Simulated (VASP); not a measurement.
CuO: equation of state with r2SCAN

CuO:

```
Cu O
1.0
     0.00000    2.32725    2.32725
     2.32725    0.00000    2.32725
     2.32725    2.32725    0.00000
Cu O
1 1
Direct
  0.00000 0.00000 0.00000
  0.25000 0.25000 0.25000
```

Measurements of this composition are mostly on another form, of space group No. 15.

```yaml
Program: VASP 6.6.1
Task: equation of state
Functional: r2SCAN
Potentials_or_basis: VASP PAW PBE potentials, release 64 (Cu, O)
Cutoff: 520 eV
k_mesh: 10 × 10 × 10
Occupations: fermi-dirac, width 0.05 eV
Spin: no spin polarisation
```

```
Equilibrium volume : 11.15 Å³/atom (rough: see the caveat)
Bulk modulus       : 150 GPa (rough)
```

Energy against volume, from the lowest point:
```tsv
volume (Å³/atom)	energy (meV/atom)
11.848	0.00
12.100	14.39
12.353	32.31
12.605	53.34
12.857	76.79
13.109	102.84
13.361	130.99
```

All runs of the series together: 4.6 min on 1 thread of Intel(R) Xeon(R) Platinum 8488C (Sapphire Rapids) (shared host).

Caveat: the minimum lies near or beyond the end of the volumes run; the PAW data sets were made with another functional, which shifts forces and pressure a little; the run has no spin polarisation.
